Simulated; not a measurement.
input.yaml

```yaml
crystal:
  lattice:
    - [3.6630751396, 0.0, 0.0]
    - [-1.8315375698, 3.1723161269, 0.0]
    - [0.0, 0.0, 2.2500432573]
  atoms:
    - { symbol: Be, position: [1.0, 1.0, 1.0] }
    - { symbol: Be, position: [0.3333333333, 0.6666666667, 0.5] }
    - { symbol: Be, position: [0.6666666667, 0.3333333333, 0.5] }
hamiltonian:
  xc: pbe
  pseudopotentials:
    kind: paw
    paw:
      Be: "pseudopotentials/Be.paw"
basis:
  ecutwfc: 420
  fft_grid_basis: typed
kpoints:
  mp_grid: { grid: [11, 11, 16], shift: [0, 0, 0] }
magnetization:
  spin_polarized: false
scf:
  occupations: { method: fermi_dirac, width: 0.1 }
  lower_state_search: "off"
output:
  stress: true
```

and its output:

```
Engine: dft, x86_64-unknown-linux-gnu
Pseudopotentials: kind: paw
Pseudopotential: Be, paw, valence charge 2, recommended cutoff 420 eV (normal) 
Functional definition: PBE
  parameter kappa = 0.804
  parameter beta = 0.06672455060314922
  exchange = pbe_x(kappa = kappa, mu = beta*pi^2/3)
  correlation = pbe_c(beta = beta)
Crystal: 3 atoms, lattice volume = 26.146 Å³
Basis set: ecut = 420 eV, 511 PW (Γ)
Bands: 7, of which v1, the nominal top of the filled ones, is band 3 counted from 1 (2 counted from 0)
Symmetry: 24 space group operations
Space group: P6/mmm (ITA 191), of the structure as read, at distance tolerance 3.0e-5 Å
k-points: 144 of 1936
Non-local potential: Be, projectors of the file, l = 0: 2, l = 1: 2, l = 2: 1
PAW form: soft (Blöchl's): semilocal exchange-correlation on the pseudo side does not see the compensation charge
PAW one-centre angular grid: Be, 110 points (default); XC on 64 Gauss nodes
Initial density: superposition of atomic densities (neutral atoms: chi_scale 0, normalization atom), corrected by the library's trained network
Initial wavefunctions: pseudopotential atomic-orbital guess
Functional: x = pbe(κ = 0.804, μ = 0.2195149727645171), c = pbe(β = 0.06672455060314922)
SCF iter   1: F=—  HF=-277.685581 eV  |F-HF|=—  |Δ(HF+E_count)|=         —  Δρ=1.55e-3  dr2=5.83e-4  ethr=1.77e-3  ⟨swp⟩=5.5  Hψ=7782  notcnv=0
SCF iter   2: F=—  HF=-277.685488 eV  |F-HF|=—  |Δ(HF+E_count)|=   9.33e-5  Δρ=9.23e-4  dr2=2.08e-4  ethr=9.72e-6  ⟨swp⟩=1.3  Hψ=2204  notcnv=0
SCF iter   3: F=—  HF=-277.685414 eV  |F-HF|=—  |Δ(HF+E_count)|=   7.38e-5  Δρ=8.61e-5  dr2=4.01e-6  ethr=3.47e-6  ⟨swp⟩=1.6  Hψ=1225  notcnv=0
SCF iter   4: F=—  HF=-277.685412 eV  |F-HF|=—  |Δ(HF+E_count)|=   1.84e-6  Δρ=1.82e-5  dr2=3.83e-8  ethr=6.69e-8  ⟨swp⟩=2.2  Hψ=1392  notcnv=0
iter 5 did not close the SCF: its close was put off for the readings that it lacked (scf_convergence_deferred on its scf_iter line)
SCF iter   5: F=-277.685412 eV  HF=-277.685412 eV  |F-HF|=2.11e-9  |Δ(HF+E_count)|=   1.35e-7  Δρ=2.70e-6  dr2=2.71e-9  ethr=6.39e-10  ⟨swp⟩=2.1  Hψ=1460  notcnv=0
SCF iter   6: F=-277.685412 eV  HF=-277.685412 eV  |F-HF|=5.40e-12  |Δ(HF+E_count)|=   1.22e-9  Δρ=3.17e-7  dr2=2.13e-11  ethr=4.51e-11  ⟨swp⟩=1.1  Hψ=2881  notcnv=0
SCF 1 converged in 6 iterations: F = -277.685412 eV  dr2 = 2.13e-11
SCF converged after 6 iterations
Free energy (F): -277.685412 eV
Harris-Foulkes:  -277.685412 eV  (|F-HF|=5.40e-12)
Internal energy: -277.664012 eV  (E = F + TS)
E sigma→0 (E₀):  -277.674712 eV
Entropy (-TS):   -0.021400 eV (-7.133 meV/atom)
Fermi energy:    7.793866 eV
--- Per-component energies (eV) ---
  E_band       = 15.201599
  E_kinetic    = 59.515718
  E_local      = 7.342367  (includes V_loc(G=0)·N_el)
  E_nonlocal   = 12.923123
  E_hartree    = 0.085910
  E_xc         = -57.983162
  E_vxc        = -60.656644  (∫ρ·V_xc dr)
  E_paw        = -178.497820  (= ΣΔE_a)
  E_vpaw       = -4.094781  (= ΣTr[D̂ρ^β])
  E_aug_tail   = -0.000002  (compensation charges beyond the density's cutoff)
  E_ewald      = -121.050146
  E_smearing   = -0.021400  (= −TS)
  E_closure    = 0.000000  (closes the sum)
  Σ components = -277.685412   (vs F -277.685412, Δ=0.00e0)
--- Stress (GPa, compression-positive) ---
       -8.755776      -0.000000       0.000000
       -0.000000      -8.755776       0.000000
        0.000000       0.000000      -5.746983
  P = ⅓ Tr σ = -7.7528 GPa (-77.528 kbar)
```

Launched by

```sh
dft run input.yaml --threads 1 --pin off --max-ram 3584MiB --backend cpu --events-out ev --progress --plain --runs-dir out
```

On 1 thread of Intel(R) Xeon(R) Platinum 8259CL CPU @ 2.50GHz (Skylake/Cascade Lake) (shared host) this took about 3.2 s of wall time and 2.8 s of CPU time.
